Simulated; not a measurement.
All numbers below come from DFT PBE, scalar-relativistic, plane waves, PAW. Cutoff 420 eV, Γ-centred meshes of about 0.25 Å⁻¹ or finer for metals and 0.3 Å⁻¹ for insulators (2π included), Gaussian smearing. No spin polarisation.

All energies are static (0 K, no zero-point motion).

Compare these two cells of Tl₃ICl₂, each relaxed at this level.

A.

```cif
data_structure
_symmetry_space_group_name_H-M 'P-4m2'
_symmetry_Int_Tables_number 115
_cell_length_a 4.7411
_cell_length_b 4.7411
_cell_length_c 10.4230
_cell_angle_alpha 90.000
_cell_angle_beta 90.000
_cell_angle_gamma 90.000
_cell_volume 234.29
loop_
_atom_site_label
_atom_site_type_symbol
_atom_site_symmetry_multiplicity
_atom_site_Wyckoff_symbol
_atom_site_fract_x
_atom_site_fract_y
_atom_site_fract_z
_atom_site_occupancy
Tl1 Tl 2 g 0.00000 0.50000 0.34876 1
Tl2 Tl 1 b 0.50000 0.50000 0.00000 1
I1 I 1 a 0.00000 0.00000 0.00000 1
Cl1 Cl 2 g 0.00000 0.50000 0.63104 1
```

B.

```cif
data_structure
_symmetry_space_group_name_H-M 'P4mm'
_symmetry_Int_Tables_number 99
_cell_length_a 4.5692
_cell_length_b 4.5692
_cell_length_c 12.1384
_cell_angle_alpha 90.000
_cell_angle_beta 90.000
_cell_angle_gamma 90.000
_cell_volume 253.42
loop_
_atom_site_label
_atom_site_type_symbol
_atom_site_symmetry_multiplicity
_atom_site_Wyckoff_symbol
_atom_site_fract_x
_atom_site_fract_y
_atom_site_fract_z
_atom_site_occupancy
Tl1 Tl 1 a 0.00000 0.00000 0.61972 1
Tl2 Tl 1 a 0.00000 0.00000 0.29785 1
Tl3 Tl 1 b 0.50000 0.50000 0.88781 1
I1 I 1 b 0.50000 0.50000 0.20368 1
Cl1 Cl 1 a 0.00000 0.00000 0.85987 1
Cl2 Cl 1 b 0.50000 0.50000 0.63107 1
```

Question: Which form is favoured at zero pressure, and by what margin per atom?

Answer: B is lower, by 17 meV/atom. A has space group P-4m2 (No. 115), 39.0 Å³/atom and a gap of 1.56 eV on its mesh; B has space group P4mm (No. 99), 42.2 Å³/atom and a gap of 2.51 eV. Counting Cl or I atoms around Tl (for each partner element, those within 1.25 times its shortest distance or 1.15 times the sum of covalent radii, where it is the nearest in units of that sum or under 1.3; the shortest distance is added where it is long for a bond; a slash parts the counts of unlike sites), A has Tl 4 from 3.4 Å/1+4 from 2.9 Å and B has Tl 4 from 3.4 Å/5 from 2.9 Å/5 from 3.1 Å. In A, Tl on a site of symmetry 2mm is surrounded by 1 Cl at 2.94 Å and 4 Cl at 3.36 Å; I is surrounded by 4 Tl at 3.35 Å; Cl has 1 Tl at 2.94 Å and 4 Tl at 3.36 Å; 1 more site not described. In B, Tl on its first site has 1 Cl at 2.92 Å, 4 Cl at 3.23 Å and 1 Tl at 3.91 Å; I has 4 Tl at 3.43 Å and 1 Tl at 3.83 Å; Cl on its first site is surrounded by 1 Tl at 2.92 Å and 4 Tl at 3.25 Å; 3 more sites not described. Both come from trial cells of a structure search, whose lowest cell (P-3m1, 38.0 Å³/atom) lies 44 meV/atom below the lower of the two.

No dispersion correction is applied, so the spacing and binding between layers, chains or molecules are poorly described (P-4m2, P4mm), and this can change margins and order among such cells. Spin–orbit coupling, which can matter for I and Tl, is left out. Kohn–Sham gaps at this level usually fall short of measured ones. The missing spin–orbit coupling can work the other way here. Cells relaxed within their symmetry can be saddle points. Some types were kept out of the candidates beforehand, so the set may lack a known form.

Run times: 3 of the runs behind this (PBE cell relaxation; inputs of 6 atoms) took 63 s to 6.3 min of wall time each, on one thread of Intel Xeon at 2.5 GHz (Skylake/Cascade Lake). Launch command: `dft run input.yaml --threads 1 --pin off --max-ram 2560MiB --backend cpu --events-out ev --progress --plain --runs-dir out`. The hosts were shared, and the program was a development build.
